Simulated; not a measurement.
Level of theory: DFT PBE, scalar-relativistic, plane waves, PAW. All cells share a 420 eV cutoff and Γ-centred k meshes spaced about 0.3 Å⁻¹ or finer (0.25 for metals, 2π included). No spin polarisation.

Temperature and zero-point effects are left out.

Two relaxed structures of NbTe₇:

A. Space group R3m (No. 160), trigonal, a = 9.810 Å, c = 10.503 Å. Around Nb lie 1 Te at 2.61 Å and 6 Te at 2.97 Å; around Te on a site of symmetry 1 lie 1 Te at 2.73 Å, 1 Nb at 2.97 Å and 1 Te at 3.19 Å; Te on a site of symmetry 3m has 1 Nb at 2.61 Å.

B. Space group P4mm (No. 99), tetragonal, a = 9.326 Å, c = 5.381 Å. Nb is surrounded by 1 Te at 2.59 Å and 5 Te at 2.79–2.81 Å; around Te on a site of symmetry m lie 1 Te at 2.78 Å and 1 Nb at 2.81 Å; Te on a site of symmetry 2mm is surrounded by 2 Te at 2.78 Å; around Te on a site of symmetry 4mm lie 1 Nb at 2.59 Å and 1 Nb at 2.79 Å.

Question: Which is lower in energy, and by how much?

Answer: A is lower, by 30 meV/atom. A has space group R3m (No. 160), 36.5 Å³/atom and no gap on its mesh; B has space group P4mm (No. 99), 58.5 Å³/atom and no gap. Counting Te atoms around Nb (those within 1.25 times the shortest such distance or 1.15 times the sum of covalent radii, 1.27 where that leaves under three; a plus sign parts nearer from farther groups), A has Nb 1+6 and B has Nb 6. A holds Te–Te pairs (shortest 2.73 Å); B holds Te–Te units of three or more atoms (shortest 2.78 Å). Even the lower one lies +0.07 eV/atom against the reference forms of the elements (uncorrected), so neither is stable at this level. Both come from trial cells of a structure search.

For metals, differences of a few meV/atom aren't resolved. No dispersion correction is applied, so the spacing and binding between layers, chains or molecules are poorly described (R3m), and this can change margins and order among such cells. Spin–orbit coupling, which can matter for Te, is left out. Trial moments fell under 0.15 μB along the way in R3m and P4mm; another start might hold them. Cells relaxed within their symmetry can be saddle points.

Wall times with 8 atoms in the input, where recorded: PBE single point (2 runs), 55 s to 1.7 min each; PBE cell relaxation (2 runs), 6.1 to 6.4 min each. They ran on one thread of Intel Xeon Platinum 8259CL (Skylake/Cascade Lake). Launch command: `dft run input.yaml --threads 1 --pin off --max-ram 2560MiB --backend cpu --events-out ev --progress --plain --runs-dir out`. This isn't a like-for-like benchmark. The hosts were shared, so the times are rough. The program was a development build.
